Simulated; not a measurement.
As started midway between two neighbours in zincblende GaAs, 65 atoms, charge 0

The calculation used an electronic-structure code, DFT, PBEsol, PAW, plane waves.

Command:

```sh
dft run in.yaml --threads 8 --pin off --max-ram 118750MiB --runs-dir r --events-out ev --progress --plain --backend cuda --devices 0,
```

The input less its lattice and atoms (starting moments on atoms near the defect: 1 μB in all):

```yaml
crystal:
  symmetry: { detect: false }
kpoints:
  mp_grid: { grid: [1, 1, 1], shift: [0.25, 0.25, 0.25] }
hamiltonian:
  xc: pbesol
magnetization:
  spin_polarized: true
scf:
  occupations: { method: fermi_dirac, width: 0.01 }
relax:
  f_tol: 0.03
  max_steps: 80
  escape_saddle: false
  adjacent_minimum: "off"
output:
  forces: true
  eigenvalues: true
  populations: true
```

Start:

```
Ga As
1.0
    11.32000    0.00000    0.00000
     0.00000   11.32000    0.00000
     0.00000    0.00000   11.32000
Ga As
32 33
Direct
  0.00028 0.99789 0.00023
  0.99937 0.99937 0.50121
  0.00042 0.49859 0.99885
  0.99956 0.49879 0.49974
  0.49928 0.99697 0.99999
  0.49975 0.00104 0.49838
  0.49866 0.50329 0.00262
  0.45170 0.45566 0.45221
  0.25083 0.25374 0.00237
  0.25074 0.25134 0.50241
  0.25312 0.75133 0.99968
  0.24869 0.74963 0.50029
  0.74829 0.25024 0.00062
  0.75256 0.25075 0.50324
  0.74815 0.75017 0.99927
  0.75055 0.74911 0.49924
  0.24910 0.00012 0.24879
  0.25024 0.99872 0.74728
  0.25098 0.49846 0.25028
  0.25063 0.49993 0.75103
  0.74955 0.99939 0.25177
  0.75361 0.00220 0.75114
  0.75440 0.49924 0.25124
  0.74741 0.49850 0.75016
  0.99735 0.25005 0.25292
  0.99970 0.25126 0.75166
  0.99900 0.74893 0.24878
  0.00026 0.75058 0.75050
  0.50225 0.25137 0.24969
  0.49723 0.25160 0.75265
  0.49983 0.74901 0.25057
  0.49985 0.74998 0.75079
  0.12663 0.12613 0.12402
  0.12356 0.12199 0.62390
  0.12194 0.62442 0.12476
  0.12321 0.62522 0.62547
  0.62483 0.12211 0.12585
  0.62422 0.12546 0.62499
  0.62550 0.62245 0.12375
  0.67108 0.67312 0.67533
  0.37671 0.37434 0.12215
  0.37159 0.37408 0.62624
  0.37529 0.87398 0.12576
  0.37248 0.87527 0.62556
  0.87645 0.37425 0.12536
  0.87541 0.37680 0.62440
  0.87481 0.87473 0.12583
  0.87152 0.87791 0.62608
  0.37570 0.12274 0.37802
  0.37675 0.12492 0.87601
  0.37203 0.62231 0.37773
  0.37561 0.62634 0.87534
  0.87604 0.12481 0.37518
  0.87629 0.12190 0.87283
  0.87429 0.62499 0.37311
  0.87843 0.62530 0.87519
  0.12361 0.37103 0.37312
  0.12592 0.37714 0.87706
  0.12191 0.87568 0.37619
  0.12075 0.87593 0.87282
  0.62589 0.37633 0.37239
  0.62362 0.37371 0.87307
  0.62267 0.87649 0.37220
  0.62420 0.87523 0.87424
  0.56315 0.56144 0.56356
```

Steps:

| step | energy less the first (eV) | largest force component (eV/Å) |
| --- | --- | --- |
| start | 0.000 | 2.520 |
| 1 | -1.787 | 0.702 |
| 2 | -2.018 | 0.955 |
| 3 | -2.418 | 1.289 |
| 4 | -2.899 | 1.029 |
| 5 | -3.281 | 0.438 |
| 6 | -3.503 | 0.745 |
| 7 | -3.665 | 0.324 |
| 8 | -3.745 | 0.294 |
| 9 | -3.792 | 0.170 |
| 10 | -3.816 | 0.176 |
| 11 | -3.828 | 0.080 |
| 12 | -3.831 | 0.024 |

A structure on the way, about -2.02 eV from the start:

```
Ga As
1.0
    11.32000    0.00000    0.00000
     0.00000   11.32000    0.00000
     0.00000    0.00000   11.32000
Ga As
32 33
Cartesian
  0.0000 11.3168 0.0017
  0.0280 0.0309 5.6224
  0.0291 5.6197 0.0308
  11.3166 5.6523 5.6550
  5.6059 0.0317 0.0360
  5.6474 0.0053 5.6501
  5.6469 5.6640 0.0059
  5.0918 5.1005 5.0840
  2.8125 2.8207 11.3095
  2.7359 2.7425 5.6403
  2.8303 8.4887 11.3121
  2.8024 8.4762 5.6656
  8.4728 2.8325 11.3174
  8.4677 2.8177 5.6738
  8.4924 8.5062 0.0161
  8.6104 8.6170 5.6284
  2.8080 11.3064 2.8184
  2.8308 11.3086 8.4784
  2.7347 5.6355 2.7414
  2.8063 5.6650 8.4725
  8.4795 11.3090 2.8411
  8.5057 0.0319 8.5019
  8.4767 5.6599 2.8152
  8.5969 5.6232 8.6143
  11.2878 2.8129 2.8251
  11.3124 2.8335 8.4915
  11.3085 8.4829 2.8301
  0.0078 8.5000 8.5096
  5.6361 2.7366 2.7392
  5.6495 2.8155 8.4799
  5.6574 8.4686 2.8154
  5.6229 8.6346 8.6341
  1.4047 1.4159 1.4158
  1.3854 1.3901 7.0995
  1.3880 7.0991 1.3905
  1.3897 7.0765 7.0754
  7.0941 1.3819 1.3916
  7.0624 1.4040 7.0759
  7.0716 7.0717 1.4020
  7.7585 7.7923 7.7953
  4.2266 4.2286 1.3954
  4.1043 4.1172 7.0880
  4.2339 9.8955 1.4277
  4.2447 9.8942 7.0614
  9.8949 4.2409 1.4201
  9.8949 4.2464 7.0666
  9.9082 9.9135 1.4325
  9.9986 10.0086 7.0898
  4.2243 1.3985 4.2297
  4.2308 1.4214 9.9003
  4.1063 7.0854 4.1216
  4.2398 7.0672 9.8959
  9.8875 1.4206 4.2511
  9.9085 1.4345 9.9201
  9.8917 7.0637 4.2455
  9.9952 7.0833 10.0080
  1.3872 4.2242 4.2268
  1.4212 4.2457 9.9016
  1.4139 9.8974 4.2424
  1.4259 9.9117 9.9114
  7.0889 4.1059 4.1040
  7.0497 4.2451 9.8997
  7.0524 9.8912 4.2490
  7.0872 10.0247 10.0140
  6.6322 6.2881 6.4468
```

End:

```xyz
65
Lattice="11.3200 0.0000 0.0000 0.0000 11.3200 0.0000 0.0000 0.0000 11.3200" Properties=species:S:1:pos:R:3 pbc="T T T"
Ga   11.2763   11.3123   11.3165
Ga    0.0080    0.0150    5.6437
Ga    0.0058    5.6415    0.0173
Ga   11.2915    5.6340    5.6378
Ga    5.5876    0.0685    0.0729
Ga    5.6265   11.3103    5.6677
Ga    5.6269    5.6643   11.3140
Ga    5.5361    5.5502    5.5540
Ga    2.7809    2.8269   11.3033
Ga    2.8193    2.8250    5.6372
Ga    2.7921    8.4945   11.3191
Ga    2.7621    8.4824    5.6497
Ga    8.4744    2.8252   11.3044
Ga    8.4378    2.8134    5.6166
Ga    8.4185    8.5118   11.3093
Ga    8.5977    8.5568    5.5261
Ga    2.7810   11.2984    2.8304
Ga    2.7917   11.3156    8.5001
Ga    2.8192    5.6349    2.8288
Ga    2.7620    5.6450    8.4866
Ga    8.4747   11.3003    2.8293
Ga    8.4190   11.3048    8.5164
Ga    8.4370    5.6122    2.8170
Ga    8.5984    5.5210    8.5606
Ga   11.2928    2.8110    2.8135
Ga    0.0213    2.7415    8.4682
Ga    0.0195    8.4649    2.7449
Ga   11.2895    8.4831    8.4862
Ga    5.6003    2.7502    2.7524
Ga    5.6264    2.8135    8.4751
Ga    5.6269    8.4721    2.8165
Ga    5.4259    8.6065    8.6096
As    1.3850    1.3983    1.4024
As    1.4422    1.3960    7.0560
As    1.4406    7.0522    1.3995
As    1.3636    7.0589    7.0630
As    7.0876    1.4061    1.4103
As    7.0445    1.4037    7.0664
As    7.0444    7.0625    1.4079
As    7.6103    7.9763    7.9731
As    4.2111    4.2257    1.3893
As    4.1920    4.2362    7.0893
As    4.2058    9.9030    1.4259
As    4.1532    9.9259    7.0547
As    9.8882    4.2334    1.4058
As    9.9516    4.1327    7.0574
As    9.8768    9.8859    1.3999
As    9.9098    9.9474    7.0736
As    4.2116    1.3856    4.2280
As    4.2059    1.4230    9.9076
As    4.1929    7.0860    4.2401
As    4.1550    7.0505    9.9282
As    9.8889    1.4030    4.2364
As    9.8778    1.3961    9.8896
As    9.9498    7.0533    4.1367
As    9.9074    7.0715    9.9487
As    1.3913    4.2251    4.2284
As    1.3654    4.2159    9.8918
As    1.3656    9.8871    4.2195
As    1.3764    9.9010    9.9055
As    6.9729    4.1298    4.1340
As    7.0268    4.2288    9.9017
As    7.0272    9.8978    4.2321
As    6.9530   10.0030   10.0083
As    7.7127    6.2631    6.2762
```

The run converged.

Time: 37 s of wall time on one NVIDIA GB300 with 8 processor threads, on a host shared with other runs; peak host memory 2.4 GiB.

Q: How much energy did the relaxation gain, and which atom moved most?

A: 3.83 eV in 12 steps, from a start with small random displacements (neighbours that lie too close to an added atom are first pushed off); atom 65 (As) moved 1.35 Å, the median atom 0.05 Å (drift of the whole cell removed).

The moment started at 1 μB and ended at 1.0 μB; no other spin state is shown. The one k point has no symmetry partners, which can distort the end along one axis.
